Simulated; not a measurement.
This Hf₂TiN₃ structure is the end of a relaxation. The cell was found from a structure generator's guess, not taken from experiment.

All numbers below come from DFT PBE, scalar-relativistic, plane waves, PAW. Cutoff 420 eV, Γ-centred mesh, Gaussian smearing, no spin polarisation.

```yaml
crystal:
  lattice:
    - [5.36247, 0.00000, 0.00000]
    - [-2.68124, 4.64404, 0.00000]
    - [0.00000, 0.00000, 5.35275]
  atoms:
    - { symbol: Hf, position: [0.00000, 0.00000, 0.50000] }
    - { symbol: Hf, position: [0.33512, 0.33512, 0.00000] }
    - { symbol: Hf, position: [0.00000, 0.66488, 0.00000] }
    - { symbol: Hf, position: [0.66488, 0.00000, 0.00000] }
    - { symbol: Ti, position: [0.66667, 0.33333, 0.50000] }
    - { symbol: Ti, position: [0.33333, 0.66667, 0.50000] }
    - { symbol: N, position: [0.33778, 0.00000, 0.74419] }
    - { symbol: N, position: [0.00000, 0.33778, 0.74419] }
    - { symbol: N, position: [0.66222, 0.66222, 0.74419] }
    - { symbol: N, position: [0.33778, 0.00000, 0.25581] }
    - { symbol: N, position: [0.00000, 0.33778, 0.25581] }
    - { symbol: N, position: [0.66222, 0.66222, 0.25581] }
```

Formation energies are uncorrected and refer to the elements' standard structures at the same level (N₂ as a molecule).

**Question.** What space group does it have?

**Answer.** P-62m (No. 189). Conventional cell: a = 5.362 Å, c = 5.353 Å. Around Hf on a site of symmetry -62m lie 6 N at 2.23 Å and 6 Ti at 3.10 Å; Hf on a site of symmetry m2m has 6 N at 2.23–2.26 Å, 8 Hf at 3.09–3.22 Å and 4 Ti at 3.22 Å; around Ti lie 6 N at 2.20 Å, 9 Hf at 3.10–3.22 Å and 3 Ti at 3.10 Å; N is surrounded by 2 Ti at 2.20 Å and 4 Hf at 2.23–2.26 Å.

**Question.** How far does it lie from the elements in energy?

**Answer.** −1.60 eV/atom.

**Question.** Is it a metal?

**Answer.** Yes, bands cross the Fermi level on the 12×12×8 mesh.

The last run used a 12×12×8 mesh (in the run's order of axes) for its 12-atom cell and Gaussian smearing of 0.10 eV. These runs have no spin–orbit coupling, which can matter for Hf. A structure relaxed within its symmetry needn't be a true minimum. Another cell of Hf2TiN3 relaxed alike, in I4/mmm, lies 69 meV/atom lower, so this cell isn't the stable form at this level.

Wall-clock times, where recorded: PBE single point (12 atoms), 2.2 min; PBE cell relaxation (4 runs, 6 to 12 atoms), 3.5 to 20 min each. They ran on one thread of Intel Xeon at 2.5 GHz (Skylake/Cascade Lake). Launch command: `dft run input.yaml --threads 1 --pin off --max-ram 2560MiB --backend cpu --events-out ev --progress --plain --runs-dir out`. Each time covers all that its run computed. The hosts were shared, and the program was a development build.
